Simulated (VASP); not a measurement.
CaF2 (strained fluorite): a r²SCAN single-point calculation in VASP

INCAR

```
PREC = Accurate
LWAVE = .FALSE.
NSW = 0
ISIF = 2
EDIFF = 1E-7
LASPH = .TRUE.
ENCUT = 520
ALGO = Normal
LCHARG = .FALSE.
SIGMA = 0.01
LREAL = .FALSE.
NBANDS = 19
ISMEAR = 0
NELM = 120
METAGGA = R2SCAN
IBRION = -1
```

KPOINTS

```
KPOINTS created by Atomic Simulation Environment
0
Gamma
8 8 8
0 0 0
```

KPOINTS_OPT

```
special points
7
Reciprocal
0.0000000000 0.0000000000 0.0000000000 1
0.5000000000 0.0000000000 0.5000000000 1
0.6250000000 0.2500000000 0.6250000000 1
0.3750000000 0.3750000000 0.7500000000 1
0.5000000000 0.5000000000 0.5000000000 1
0.5000000000 0.2500000000 0.7500000000 1
0.0000000000 0.5000000000 0.5000000000 1
```

POSCAR

```
Ca F
 1.0000000000000000
    -0.1036589739000000    2.6975217891000001    2.6975217891000001
     2.6975217891000001   -0.1036589739000000    2.6975217891000001
     2.6975217891000001    2.6975217891000001   -0.1036589739000000
 Ca  F
   1   2
Cartesian
  0.0000000000000000 -0.0000000000000000  0.0000000000000000
  1.3377056896011803  1.3377056896011803  1.3377056896011805
  3.9536789146988198  3.9536789146988198  3.9536789146988198
```

VASP ran with the recommended PBE PAW datasets (24 valence electrons in the cell).

Command

```
mpirun -np 1 vasp_std
```

OSZICAR

```
N       E                     dE             d eps       ncg     rms          rms(c)
DAV:   1     0.203159741561E+03    0.20316E+03   -0.13840E+04  2470   0.131E+03
DAV:   2    -0.223309161368E+02   -0.22549E+03   -0.21884E+03  2922   0.355E+02
DAV:   3    -0.333117233817E+02   -0.10981E+02   -0.10925E+02  2890   0.827E+01
DAV:   4    -0.337345788530E+02   -0.42286E+00   -0.42130E+00  3937   0.125E+01
DAV:   5    -0.337372973091E+02   -0.27185E-02   -0.27182E-02  2765   0.115E+00    0.705E+00
DAV:   6    -0.258892534345E+02    0.78480E+01   -0.26737E+00  2929   0.148E+01    0.302E+00
DAV:   7    -0.259218050068E+02   -0.32552E-01   -0.97359E-01  2939   0.695E+00    0.204E+00
DAV:   8    -0.259698084457E+02   -0.48003E-01   -0.56803E-01  2575   0.606E+00    0.149E+00
DAV:   9    -0.259249794014E+02    0.44829E-01   -0.22371E-01  2734   0.353E+00    0.102E-01
DAV:  10    -0.259251964193E+02   -0.21702E-03   -0.59326E-03  2817   0.768E-01    0.135E-01
DAV:  11    -0.259251227542E+02    0.73665E-04   -0.23430E-03  2615   0.368E-01    0.426E-02
DAV:  12    -0.259250901861E+02    0.32568E-04   -0.16878E-04  2845   0.107E-01    0.800E-03
DAV:  13    -0.259250883764E+02    0.18097E-05   -0.73941E-06  2753   0.235E-02    0.472E-03
DAV:  14    -0.259250878821E+02    0.49427E-06   -0.88037E-07  2984   0.721E-03    0.135E-03
DAV:  15    -0.259250877603E+02    0.12185E-06   -0.40213E-07  2638   0.458E-03    0.764E-04
DAV:  16    -0.259250877451E+02    0.15234E-07   -0.68139E-09  1400   0.724E-04
   1 F= -.25925088E+02 E0= -.25925088E+02  d E =-.356425E-31
       N       E                     dE             ncg
DAV:   1     0.174144390153E+04   -0.57703E+04      266
DAV:   2     0.138521131340E+03   -0.16029E+04      354
DAV:   3     0.706305031136E+02   -0.67891E+02      296
DAV:   4     0.681105749387E+02   -0.25199E+01      451
DAV:   5     0.680938184027E+02   -0.16757E-01      287
DAV:   6     0.680933726501E+02   -0.44575E-03      430
DAV:   7     0.680933697077E+02   -0.29424E-05      273
DAV:   8     0.680933696323E+02   -0.75455E-07      248
```

From OUTCAR

```
k-points           NKPTS =     65   k-points in BZ     NKDIM =     65   number of bands    NBANDS=     19

   NELECT =      24.0000    total number of electrons

   dimension x,y,z NGX =    28 NGY =   28 NGZ =   28
   dimension x,y,z NGXF=    56 NGYF=   56 NGZF=   56

  energy-cutoff  :      520.00
  volume of cell :       41.52
      direct lattice vectors                 reciprocal lattice vectors
    -0.103658974  2.697521789  2.697521789    -0.174999392  0.181992922  0.181992922
     2.697521789 -0.103658974  2.697521789     0.181992922 -0.174999392  0.181992922
     2.697521789  2.697521789 -0.103658974     0.181992922  0.181992922 -0.174999392

 k-points in reciprocal lattice and weights: KPOINTS created by Atomic Simulation Env
   0.00000000  0.00000000  0.00000000       0.002
   0.12500000  0.00000000  0.00000000       0.012
   0.25000000  0.00000000  0.00000000       0.012
   0.37500000  0.00000000  0.00000000       0.012
   0.50000000  0.00000000  0.00000000       0.006
   0.12500000  0.12500000  0.00000000       0.012
   0.25000000  0.12500000  0.00000000       0.023
   0.37500000  0.12500000 -0.00000000       0.023
   ...

 E-fermi :  -1.5647

 k-point     1 :       0.0000    0.0000    0.0000
  band No.  band energies     occupation
      1     -38.9860      2.00000
      2     -22.6578      2.00000
      3     -21.9547      2.00000
      4     -19.0501      2.00000
      5     -19.0501      2.00000
      6     -19.0261      2.00000
      7      -3.7087      2.00000
      8      -3.7087      2.00000
      9      -3.6090      2.00000
     10      -1.9376      2.00000
     11      -1.8734      2.00000
     12      -1.8734      2.00000
     13       6.1958      0.00000
     14       8.2855      0.00000
     15       8.2855      0.00000
     16      10.2678      0.00000
     17      10.2678      0.00000
     18      10.5261      0.00000
     19      15.6027      0.00000

 k-point     2 :       0.1250    0.0000    0.0000
  band No.  band energies     occupation
      1     -38.9819      2.00000
      2     -22.6811      2.00000
      3     -21.9908      2.00000
      4     -19.0544      2.00000
      5     -19.0412      2.00000
      6     -18.9890      2.00000
      7      -3.6375      2.00000
      8      -3.5960      2.00000
      9      -3.5443      2.00000
     10      -2.0550      2.00000
     11      -1.9826      2.00000
     12      -1.9464      2.00000
     13       6.5811      0.00000
     14       8.2836      0.00000
     15       8.3385      0.00000
     16      10.1304      0.00000
     17      10.2183      0.00000
     18      10.4778      0.00000
     19      15.0120      0.00000

 k-point     3 :       0.2500    0.0000    0.0000
  band No.  band energies     occupation
      1     -38.9718      2.00000
      2     -22.7182      2.00000
      3     -22.1007      2.00000
      4     -19.0648      2.00000
      5     -19.0588      2.00000
      6     -18.8558      2.00000
      7      -3.4449      2.00000
      8      -3.4032      2.00000
      9      -3.3013      2.00000
     10      -2.4080      2.00000
     11      -2.1396      2.00000
     12      -2.1372      2.00000
     13       7.4767      0.00000
     14       8.2832      0.00000
     15       8.4626      0.00000
     16       9.8768      0.00000
     17      10.1015      0.00000
     18      10.3877      0.00000
     19      13.8415      0.00000

 k-point     4 :       0.3750    0.0000    0.0000
  band No.  band energies     occupation
      1     -38.9616      2.00000
      2     -22.7226      2.00000
      3     -22.2451      2.00000
      4     -19.0770      2.00000
      5     -19.0751      2.00000
      6     -18.7167      2.00000
      7      -3.2207      2.00000
      8      -3.1914      2.00000
      9      -3.0277      2.00000
     10      -2.7200      2.00000
     11      -2.3884      2.00000
     12      -2.3052      2.00000
     13       8.2868      0.00000
     14       8.3581      0.00000
     15       8.5820      0.00000
     16       9.7001      0.00000
     17       9.9880      0.00000
     18      10.3095      0.00000
     19      12.9654      0.00000

 k-point     5 :       0.5000    0.0000    0.0000
  band No.  band energies     occupation
      1     -38.9574      2.00000
      2     -22.7086      2.00000
      3     -22.3208      2.00000
      4     -19.0844      2.00000
      5     -19.0794      2.00000
      6     -18.6581      2.00000
      7      -3.1300      2.00000
      8      -3.0301      2.00000
      9      -2.8902      2.00000
     10      -2.8678      2.00000
     11      -2.5462      2.00000
     12      -2.3853      2.00000
     13       8.2889      0.00000
     14       8.6256      0.00000
     15       8.8533      0.00000
     16       9.4670      0.00000
     17       9.9419      0.00000
     18      10.2793      0.00000
     19      12.7413      0.00000

 k-point     6 :       0.1250    0.1250    0.0000
  band No.  band energies     occupation
      1     -38.9801      2.00000
      2     -22.6972      2.00000
      3     -21.9929      2.00000
      4     -19.0650      2.00000
      5     -19.0510      2.00000
      6     -18.9597      2.00000
      7      -3.6663      2.00000
      8      -3.6085      2.00000
      9      -3.4069      2.00000
     10      -2.3170      2.00000
     11      -1.9054      2.00000
     12      -1.8638      2.00000
     13       6.7155      0.00000
     14       8.2271      0.00000
     15       8.4045      0.00000
     16      10.1031      0.00000
     17      10.2102      0.00000
     18      10.4339      0.00000
     19      15.4732      0.00000

 k-point     7 :       0.2500    0.1250    0.0000
  band No.  band energies     occupation
      1     -38.9716      2.00000
      2     -22.7374      2.00000
      3     -22.0684      2.00000
      4     -19.0761      2.00000
      5     -19.0603      2.00000
      6     -18.8591      2.00000
      7      -3.5541      2.00000
      8      -3.5041      2.00000
      9      -3.1009      2.00000
     10      -2.7208      2.00000
     11      -1.9696      2.00000
     12      -1.9526      2.00000
     13       7.3898      0.00000
     14       8.2362      0.00000
     15       8.5435      0.00000
     16       9.8351      0.00000
     17      10.1449      0.00000
     18      10.3634      0.00000
     19      14.5248      0.00000

 k-point     8 :       0.3750    0.1250   -0.0000
  band No.  band energies     occupation
      1     -38.9615      2.00000
      2     -22.7459      2.00000
      3     -22.2104      2.00000
      4     -19.0880      2.00000
      5     -19.0494      2.00000
      6     -18.7455      2.00000
      7      -3.3823      2.00000
      8      -3.3294      2.00000
      9      -3.0643      2.00000
     10      -2.7412      2.00000
     11      -2.1665      2.00000
     12      -2.1182      2.00000
     13       7.8253      0.00000
     14       8.5476      0.00000
     15       8.7347      0.00000
     16       9.5852      0.00000
     17      10.1444      0.00000
     18      10.3554      0.00000
     19      13.4610      0.00000

 k-point     9 :       0.5000    0.1250    0.0000
  band No.  band energies     occupation
      1     -38.9556      2.00000
      2     -22.7031      2.00000
      3     -22.3497      2.00000
      4     -19.0908      2.00000
      5     -19.0317      2.00000
      6     -18.6828      2.00000
      7      -3.3555      2.00000
      8      -3.1702      2.00000
      9      -3.1254      2.00000
     10      -2.4978      2.00000
     11      -2.3792      2.00000
     12      -2.2561      2.00000
     13       7.9414      0.00000
     14       8.6317      0.00000
     15       8.9031      0.00000
     16       9.5095      0.00000
     17      10.1698      0.00000
     18      10.5278      0.00000
     19      12.9225      0.00000

 k-point    10 :      -0.3750    0.1250    0.0000
  band No.  band energies     occupation
      1     -38.9574      2.00000
      2     -22.6878      2.00000
      3     -22.3478      2.00000
      4     -19.0826      2.00000
      5     -19.0165      2.00000
      6     -18.7156      2.00000
      7      -3.4640      2.00000
      8      -3.0797      2.00000
      9      -2.9778      2.00000
     10      -2.6657      2.00000
     11      -2.4994      2.00000
     12      -2.1053      2.00000
     13       7.9525      0.00000
     14       8.5521      0.00000
     15       8.8284      0.00000
     16       9.5230      0.00000
     17      10.1784      0.00000
     18      10.4893      0.00000
     19      13.0781      0.00000

 ...

  Total       -0.5145766     -0.5145766     -0.5145766      0.3565211      0.3565211      0.3565211
  in kB      -19.8567898    -19.8567898    -19.8567898     13.7576478     13.7576478     13.7576478
  external PRESSURE =     -19.8567898 kB  Pullay stress =       0.0000000 kB

 POSITION                                       TOTAL-FORCE (eV/Angst)
 -----------------------------------------------------------------------------------
      0.00000      0.00000      0.00000        -0.000000      0.000000     -0.000000
      1.33771      1.33771      1.33771         0.015883      0.015883      0.015883
      3.95368      3.95368      3.95368        -0.015883     -0.015883     -0.015883
 -----------------------------------------------------------------------------------
    total drift:                               -0.000000      0.000000     -0.000000

  FREE ENERGIE OF THE ION-ELECTRON SYSTEM (eV)
  ---------------------------------------------------
  free  energy   TOTEN  =       -25.9250877451 eV

  energy  without entropy=      -25.9250877451  energy(sigma->0) =      -25.92508775
```

```json
{"gap between bands v and c": "7.84 eV", "least direct gap": "8.07 eV", "pressure": "-2.0 GPa", "largest force": "0.03 eV/Å"}
```

Band v is the last that the valence electrons fill when counted band by band, and c is the next.

The run took about 2.6 min on one core of a shared host (Intel Xeon Platinum 8488C) and held 0.22 GiB at most.
